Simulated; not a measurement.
# Two states of CrAuS2

```yaml
crystal:
  lattice:
    - [1.64905, 2.87507, -0.11940]
    - [-1.72702, 2.92009, -0.09849]
    - [-1.74398, 0.72992, 7.04175]
  atoms:
    - { symbol: Au, position: [0.82585, 0.33707, 0.48353] }
    - { symbol: Cr, position: [0.31678, 0.35209, 0.00263] }
    - { symbol: S, position: [0.91516, 0.12987, 0.80495] }
    - { symbol: S, position: [0.73879, 0.52893, 0.17566] }
```

The numbers come from plane-wave PAW DFT: r2SCAN, 500 eV, 6×6×3 (shifted by 0, 0, 0.5 steps) k points, fermi-dirac occupations (width 0.1 eV). Nothing was relaxed.

State A: Cr2 up (collinear spin). State B: no moments (no spin polarisation).

Which state is lower, and how do they differ?

State A is lower by 391.6 meV an atom at zero smearing; in free energy at this smearing B lies +371.9 meV an atom from A.

```json
{"state": "A", "free energy (meV/atom)": "0.0", "largest moment in a small sphere (μB)": "2.52", "net moment (μB/cell)": "2.99", "gap on mesh (eV)": "0.50", "pressure (GPa)": "12.1", "largest force (eV/Å)": "2.27"}
{"state": "B", "free energy (meV/atom)": "371.9", "largest moment in a small sphere (μB)": "0.00", "net moment (μB/cell)": "0.00", "gap on mesh (eV)": "metal", "pressure (GPa)": "3.2", "largest force (eV/Å)": "1.81"}
```

Origin: a strained cell with displaced atoms, so it need not be a known compound. Caveats: an odd or shifted mesh can miss the band edges, so this level's true gap may be smaller; no spin-orbit coupling, which can shift this gap by tenths of an eV; atoms or cell far from equilibrium; odd electron count without spin polarisation, so a magnetic state may lie lower; the k mesh is coarse if the cell is a metal.

Time and hardware: of two timed runs behind this (inputs of 4 atoms), the shorter needed 57 s of wall time and the longer 79 s, on one thread (processor not recorded). The program was a development build.
